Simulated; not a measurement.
## K2Rb3: a two-dimensional sheet

The cell was found from a structure generator's guess, not taken from experiment.

All numbers below come from DFT PBE, scalar-relativistic, plane waves, PAW. Cutoff 420 eV; k points 12×12×1 on the computed 5-atom cell (Γ-centred); Gaussian smearing, width 0.10 eV; no spin polarisation.

The sheet is periodic along a and b; c holds vacuum.

```
CELL_PARAMETERS angstrom
4.91282 0.00000 0.00000
-2.45641 4.25462 0.00000
0.00000 0.00000 55.41454
ATOMIC_POSITIONS crystal
K 0.66667 0.33333 0.30617
K 0.33333 0.66667 0.16302
Rb 0.33333 0.66667 0.37722
Rb 0.00000 0.00000 0.23460
Rb 0.66667 0.33333 0.09197
```

Energies over the elements count from the elements' standard structures at the same level, with no fitted energy shifts.

```json
{"Layer group": "p-3m1 (No. 72)", "In-plane cell": "a = 4.913 Å, b = 4.913 Å, γ = 120.0°", "Area per atom": "4.18 Å²", "Thickness between the outermost nuclei": "15.81 Å", "Energy over the elements": "+0.05 eV/atom", "Band gap over mesh and path": "none (metal or semimetal)", "Density of states at the Fermi level": "4.7 states/eV per cell", "Löwdin character within 0.5 eV of the Fermi level": "Rb 5s 53 %, K 4s 34 %, unprojected 12 %", "Bader charges (e)": "K1 0.00, K2 0.00, Rb3 -0.04, Rb4 0.09, Rb5 -0.04"}
```

Levels along Γ–M–K–Γ, in eV from the Fermi level, sorted by energy at each point. Points in fractions of the primitive reciprocal vectors: Γ (0.000 0.000 0.000), M (0.500 0.000 0.000), K (0.333 0.333 0.000).
```csv
point,"k (1/Å, with 2π)",band 21,band 22,band 23,band 24,band 25,band 26
Γ,0.000,-1.95,-1.73,-1.36,-0.81,-0.20,0.64
-,0.105,-1.90,-1.68,-1.31,-0.76,-0.16,0.67
-,0.211,-1.75,-1.53,-1.15,-0.62,-0.02,0.74
-,0.317,-1.50,-1.28,-0.90,-0.39,0.20,0.86
-,0.422,-1.17,-0.96,-0.56,-0.08,0.49,1.02
-,0.527,-0.76,-0.56,-0.16,0.28,0.82,1.18
-,0.633,-0.29,-0.11,0.26,0.64,0.81,0.91
M,0.738,0.17,0.25,0.30,0.46,0.70,0.83
-,0.799,0.19,0.27,0.32,0.47,0.71,0.84
-,0.860,0.24,0.31,0.36,0.51,0.76,0.87
-,0.921,0.31,0.38,0.45,0.56,0.83,0.93
-,0.982,0.41,0.47,0.55,0.64,0.93,1.00
-,1.043,0.53,0.58,0.69,0.73,1.04,1.10
-,1.104,0.67,0.70,0.84,0.84,1.07,1.17
K,1.165,0.81,0.84,0.84,0.94,1.00,1.00
-,1.286,0.21,0.38,0.78,1.07,1.15,1.21
-,1.408,-0.39,-0.20,0.21,0.62,1.12,1.38
-,1.530,-0.92,-0.72,-0.31,0.14,0.71,1.15
-,1.652,-1.36,-1.14,-0.75,-0.25,0.33,0.93
-,1.774,-1.68,-1.46,-1.08,-0.55,0.04,0.77
-,1.895,-1.88,-1.66,-1.29,-0.74,-0.14,0.67
Γ,2.017,-1.95,-1.73,-1.36,-0.81,-0.20,0.64
```

The last run used a 12×12×1 mesh for its 5-atom cell and Gaussian smearing of 0.10 eV.

One of the runs behind this, the PBE single point (5 atoms in its input), needed 3.4 min on one thread of Arm Neoverse V2, with a peak memory of 1.5 GiB. The command was `dft run input.yaml --threads 1 --pin off --max-ram 3072MiB --backend cpu --events-out ev --progress --plain --runs-dir out`. The host was shared with other jobs. The program was a development build.
